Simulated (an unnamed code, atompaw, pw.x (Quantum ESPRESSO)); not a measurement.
**What a changed setting does to a pw.x run (bcc Mo)**

Potential: PAW, atompaw 4.2.0.5, LDA (PW92); core [Ar] 3d10 4s2, reference 4p6 4d5 5s1 5p0; waves: 5s (bound): rc 2.70 bohr; 5s channel at 2.85 Ry: rc 2.70 bohr; 4p (bound): rc 1.75 bohr; 5p (bound, empty): rc 2.70 bohr; 4d (bound): rc 2.15 bohr; 4d channel at 1.9 Ry: rc 2.15 bohr; local part: bessel scheme, radius 2.20 bohr; core correction: smooth core density matched at 1.40 bohr; augmentation: gaussian compensation charge, radius 2.25 bohr; PAW radius 2.70 bohr; waves and projectors: custom rrkj gramschmidtortho.

The reference run (k-mesh 15³, cutoffs 55/550 Ry, Fermi–Dirac 0.01 Ry, mixing_beta 0.4, conv_thr 1e-9, no spin) gives 4.00 GPa at 15.067 Å³/atom, where all-electron LAPW gives 0.24 GPa. This run, with its own iteration cap, changes ecutwfc to 3, a wrong or extreme entry chosen on purpose.

```
&control
  calculation='scf', prefix='x', pseudo_dir='./', outdir='./tmp', tstress=.true., disk_io='none'
/
&system
  ibrav=0, nat=1, ntyp=1, ecutwfc=3, ecutrho=550, nbnd=14,
  occupations='smearing', smearing='fd', degauss=0.01
/
&electrons
  conv_thr=1e-09, mixing_beta=0.4, electron_maxstep=70
/
ATOMIC_SPECIES
Mo 1.0 Mo.UPF
CELL_PARAMETERS angstrom
  -1.55592598 1.55592598 1.55592598
  1.55592598 -1.55592598 1.55592598
  1.55592598 1.55592598 -1.55592598
ATOMIC_POSITIONS crystal
Mo 0.0000 0.0000 0.0000
K_POINTS automatic
15 15 15 0 0 0
```

```bash
pw.x < Mo.scf.in > Mo.scf.out
```

How does the run end?

It stops with "memory_report: more bands than PWs!".

```
Message from routine setup:
     using ibrav=0 with symmetry is DISCOURAGED, use correct ibrav instead
     lattice parameter (alat)  =       5.0927  a.u.
     unit-cell volume          =     101.6772 (a.u.)^3
     number of electrons       =        12.00
     number of Kohn-Sham states=           14
     kinetic-energy cutoff     =       3.0000  Ry
     charge density cutoff     =     550.0000  Ry
     scf convergence threshold =      1.0E-09
     Exchange-correlation= SLA PW NOGX NOGC
     number of k points=   120  Fermi-Dirac smearing, width (Ry)=  0.0100
     Error in routine memory_report (1):
     more bands than PWs!
```

The run took about 0.6 s on one core of a shared host (AMD EPYC 9R45 96-Core Processor, 96 threads, 376 GiB, load 66).

The version of Quantum ESPRESSO was 7.5.
